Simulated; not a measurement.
## Cs2NaYCl6: relaxation

Launch command:

```bash
dft run input.yaml --threads 2 --pin off --max-ram 2560MiB --backend cpu --events-out ev --progress --plain --runs-dir out
```

The input file (plane waves):

```yaml
crystal:
  lattice:
    - [0.0, 5.431302, 5.431302]
    - [5.431302, 0.0, 5.431302]
    - [5.431302, 5.431302, 0.0]
  atoms:
    - { symbol: Na, position: [0.5, 0.5, 0.5] }
    - { symbol: Cl, position: [0.7554, 0.2446, 0.2446] }
    - { symbol: Cl, position: [0.2446, 0.7554, 0.2446] }
    - { symbol: Cl, position: [0.2446, 0.7554, 0.7554] }
    - { symbol: Cl, position: [0.7554, 0.2446, 0.7554] }
    - { symbol: Cl, position: [0.2446, 0.2446, 0.7554] }
    - { symbol: Cl, position: [0.7554, 0.7554, 0.2446] }
    - { symbol: "Y", position: [0.0, 0.0, 0.0] }
    - { symbol: Cs, position: [0.25, 0.25, 0.25] }
    - { symbol: Cs, position: [0.75, 0.75, 0.75] }
  symmetry: { tolerance: 0.0003 }
kpoints:
  mp_grid: { grid: [4, 4, 4], shift: [0, 0, 0] }
magnetization:
  spin_polarized: false
scf:
  occupations: { method: fermi_dirac, width: 0.0364 }
  lower_state_search: "off"
hamiltonian:
  pseudopotentials: { kind: paw }
  xc: pbe
basis:
  ecutwfc: 420
  fft_grid_basis: typed
relax:
  max_steps: 60
  cell: { p_target: 0.0 }
  f_tol: 0.03
output:
  forces: true
  stress: true
  eigenvalues: true
  bader: true
  populations: true
  elf: true
  write_potential: true
  volumetric_format: npy
  dos:
    e_range: [-12, 8]
    de: 0.05
    projected: { site_lists: { Cl: [Cl], Cs: [Cs], Na: [Na], "Y": ["Y"] } }
checkpoint:
  read: saved_state
```

Origin of the cell: a known structure type with other elements, at an estimated volume, so it need not be a known compound.

The saved state is a converged single point of the same cell.

Steps («new basis» is an SCF on plane waves selected anew at the same cell):

| step | ΔF (meV/atom) | max force component (eV/Å) | P (GPa) | volume (Å³) | SCF iterations | step was |
| --- | --- | --- | --- | --- | --- | --- |
| 1 | 0.0 | 0.185 | -0.06 | 320.44 | 5 | accepted |
| 2 | -1.0 | 0.052 | 0.29 | 320.65 | 5 | accepted |
| 3 | -1.3 | 0.001 | 0.10 | 322.49 | 5 | accepted |
| 4 | -1.3 | 0.004 | 0.01 | 324.14 | 5 | accepted |
| 5 | -1.4 | 0.004 | 0.01 | 324.14 | 5 | new basis |

Step 1, with forces in eV/Å:

```xyz
10
Lattice="0.000 5.431 5.431 5.431 0.000 5.431 5.431 5.431 0.000" Properties=species:S:1:pos:R:3:forces:R:3 pbc="T T T" step=1
Na    5.431    5.431    5.431    0.000    0.000    0.000
Cl    2.657    5.431    5.431   -0.185    0.000    0.000
Cl    5.431    2.657    5.431    0.000   -0.185    0.000
Cl    8.206    5.431    5.431    0.185    0.000    0.000
Cl    5.431    8.206    5.431    0.000    0.185    0.000
Cl    5.431    5.431    2.657    0.000    0.000   -0.185
Cl    5.431    5.431    8.206    0.000    0.000    0.185
Y     0.000    0.000    0.000    0.000    0.000    0.000
Cs    2.716    2.716    2.716    0.000    0.000    0.000
Cs    8.147    8.147    8.147    0.000    0.000    0.000
```

Step 2, with forces in eV/Å:

```xyz
10
Lattice="0.000 5.432 5.432 5.432 0.000 5.432 5.432 5.432 0.000" Properties=species:S:1:pos:R:3:forces:R:3 pbc="T T T" step=2
Na    5.432    5.432    5.432    0.000    0.000    0.000
Cl    2.633    5.432    5.432    0.052    0.000    0.000
Cl    5.432    2.633    5.432    0.000    0.052    0.000
Cl    8.232    5.432    5.432   -0.052    0.000    0.000
Cl    5.432    8.232    5.432    0.000   -0.052    0.000
Cl    5.432    5.432    2.633    0.000    0.000    0.052
Cl    5.432    5.432    8.232    0.000    0.000   -0.052
Y     0.000    0.000    0.000    0.000    0.000    0.000
Cs    2.716    2.716    2.716    0.000    0.000    0.000
Cs    8.149    8.149    8.149    0.000    0.000    0.000
```

Step 3, with forces in eV/Å:

```xyz
10
Lattice="0.000 5.443 5.443 5.443 0.000 5.443 5.443 5.443 0.000" Properties=species:S:1:pos:R:3:forces:R:3 pbc="T T T" step=3
Na    5.443    5.443    5.443    0.000    0.000    0.000
Cl    2.640    5.443    5.443   -0.001    0.000    0.000
Cl    5.443    2.640    5.443    0.000   -0.001    0.000
Cl    8.246    5.443    5.443    0.001    0.000    0.000
Cl    5.443    8.246    5.443    0.000    0.001    0.000
Cl    5.443    5.443    2.640    0.000    0.000   -0.001
Cl    5.443    5.443    8.246    0.000    0.000    0.001
Y     0.000    0.000    0.000    0.000    0.000    0.000
Cs    2.721    2.721    2.721    0.000    0.000    0.000
Cs    8.164    8.164    8.164    0.000    0.000    0.000
```

Step 5, with forces in eV/Å:

```xyz
10
Lattice="0.000 5.452 5.452 5.452 0.000 5.452 5.452 5.452 0.000" Properties=species:S:1:pos:R:3:forces:R:3 pbc="T T T" step=5
Na    5.452    5.452    5.452    0.000    0.000    0.000
Cl    2.642    5.452    5.452   -0.004    0.000    0.000
Cl    5.452    2.642    5.452    0.000   -0.004    0.000
Cl    8.262    5.452    5.452    0.004    0.000    0.000
Cl    5.452    8.262    5.452    0.000    0.004    0.000
Cl    5.452    5.452    2.642    0.000    0.000   -0.004
Cl    5.452    5.452    8.262    0.000    0.000    0.004
Y     0.000    0.000    0.000    0.000    0.000    0.000
Cs    2.726    2.726    2.726    0.000    0.000    0.000
Cs    8.178    8.178    8.178    0.000    0.000    0.000
```

```yaml
Free_energy_lowered_by: 1.4 meV/atom
Volume_change: 1.15 %
Final_pressure: 0.01 GPa
Relaxation_steps_listed: 5
Gap_on_the_mesh: 5.10 eV
```

Caveats: the relaxation held the start's symmetry, so the end may be a saddle point.

The run took 61 s on 2 threads of Intel(R) Xeon(R) Platinum 8375C CPU @ 2.90GHz (Ice Lake), with other jobs on the host, peak memory 0.75 GiB, from a saved density.
